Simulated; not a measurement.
The calculation used an electronic-structure code, DFT PBE, scalar-relativistic, plane waves, PAW. The screen uses 420 eV, coarse Γ-centred meshes (up to 0.6 Å⁻¹ on the start cell), Gaussian smearing of 0.2 eV, tolerances of 0.08 eV/Å and 0.8 GPa and 16 steps at most, with the symmetry of each start kept. No spin polarisation. Energies are free energies per atom, good to about 0.1 eV/atom between metallic cells, end volumes are rough, and groups of ends are read at 0.1 Å.

Two unrelaxed guesses for Lu3HfBe4:

A.

Space group R3m:H (No. 160). a = 6.954 Å, b = 6.954 Å, c = 9.309 Å, α = 90.00°, β = 90.00°, γ = 120.00°
```tsv
atom	site	symmetry	x	y	z
Lu	9b	.m	0.4819	0.5181	0.2943
Hf	3a	3m	0.3333	0.6667	0.9161
Be	9b	.m	0.4509	0.5491	0.0935
Be	3a	3m	0.3333	0.6667	0.6625
```

B.

Space group P4/mmm (No. 123). a = 4.063 Å, b = 4.063 Å, c = 8.905 Å, α = 90.00°, β = 90.00°, γ = 90.00°
```json
{"atom": "Lu", "site": "2h", "symmetry": "4mm", "x": "0.5000", "y": "0.5000", "z": "0.8639"}
{"atom": "Lu", "site": "1b", "symmetry": "4/mmm", "x": "0.0000", "y": "0.0000", "z": "0.5000"}
{"atom": "Hf", "site": "1a", "symmetry": "4/mmm", "x": "0.0000", "y": "0.0000", "z": "0.0000"}
{"atom": "Be", "site": "4o", "symmetry": "m2m.", "x": "0.7413", "y": "0.5000", "z": "0.5000"}
```

Question: Which is lower as given, and which after relaxing?

Answer: As given, A is lower by 0.62 eV/atom. Relaxed, A is lower by 0.47 eV/atom, so the order holds. A goes from R3m at 16.2 Å³/atom to R3m at 18.1 Å³/atom and gains 1.62 eV/atom. B goes from P4/mmm at 18.4 Å³/atom to P4/mmm at 22.0 Å³/atom and gains 1.77 eV/atom. The closest pair in A goes from Lu–Be at 1.91 Å to Be–Be at 2.12 Å. The closest pair in B goes from Be–Be at 1.39 Å to Be–Be at 2.00 Å. At the end: counting all near atoms (those within 1.25 times the shortest distance at each site; a plus sign parts nearer from farther groups; a slash parts the counts of unlike sites), A has Lu 5+4, Hf 3+9, Be 2+1/9 and B has Lu 4+1/8, Hf 10+16, Be 3. The lowest end among all the guesses of this search lies 0.23 eV/atom under the better of the two.

These runs have no spin–orbit coupling, which can matter for Hf.

Of two of the runs behind this (PBE cell relaxation; inputs of 8 atoms), the shorter took 5.8 min of wall time and the longer 6.3 min, on one thread of Intel Xeon at 2.5 GHz (Skylake/Cascade Lake). Launch command: `dft run input.yaml --threads 1 --pin off --max-ram 2560MiB --backend cpu --events-out ev --progress --plain --runs-dir out`. The hosts were shared, so the times are rough. The program was a development build.
